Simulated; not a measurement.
Computed with an electronic-structure code (plane waves, PAW, 420 eV cutoff): PBE, scalar-relativistic, no spin polarisation, Γ-centred 6×6×6 mesh, 0.05 eV Gaussian smearing; PAW files: the program's generated set soft_2.

A crystal of composition XMg2, relaxed at this level of theory, gives this pattern between 10° and 80°.

Cu Kα1 powder pattern (kinematic, no thermal factors).
2θ (°) (relative intensity): 17.94 (74), 29.50 (100), 34.74 (89), 36.34 (2), 42.20 (12), 46.20 (21), 52.33 (43), 55.77 (32), 61.22 (20), 64.35 (17), 69.40 (19), 72.35 (11), 77.16 (3)

Task: Which lattice and cell does the pattern come from?

Result: Cubic, space group Fd-3m (No. 227), a = 8.558 Å, b = 8.558 Å, c = 8.558 Å, α = 90.00°, β = 90.00°, γ = 90.00°. The line positions fix the lattice at most, not the space group, and lines under 1 % of the strongest aren't listed; this is the group of the computed cell.

A compound XMg2 has these computed properties.

```json
{"Band gap": "zero (metallic)", "Density of states at the Fermi level": "0.79 states/(eV·atom)", "Bader charges": "X -0.24; Mg 0.12 e", "f electrons (orthogonalised atomic orbitals)": "X 0.38", "Formation energy from the elements (0 K, uncorrected)": "0.02 eV/atom", "Bulk modulus (Birch–Murnaghan)": "51 GPa", "Pressure derivative B0′": "3.8"}
```

Sites: X on 8a, Mg on 16d.

Task: Which element is X?
A. Pa
B. Ac
C. Th
D. Ra

Result: C. X is Th, so the compound is ThMg2.

The start was a prototype's sites filled with these elements; the Crystallography Open Database holds the compound in this structure.

These numbers lack spin–orbit coupling.

Cost: 7 of the runs behind this (PBE single point; inputs of 6 atoms) took 2.8 to 25 s of wall time each (median 2.9 s), on 4 threads of Arm Neoverse N1. Launch command: `dft run input.yaml --threads 4 --pin off --max-ram 8192MiB --backend cpu --events-out ev --progress --plain --runs-dir out`. The hosts were shared, and the program was a development build.
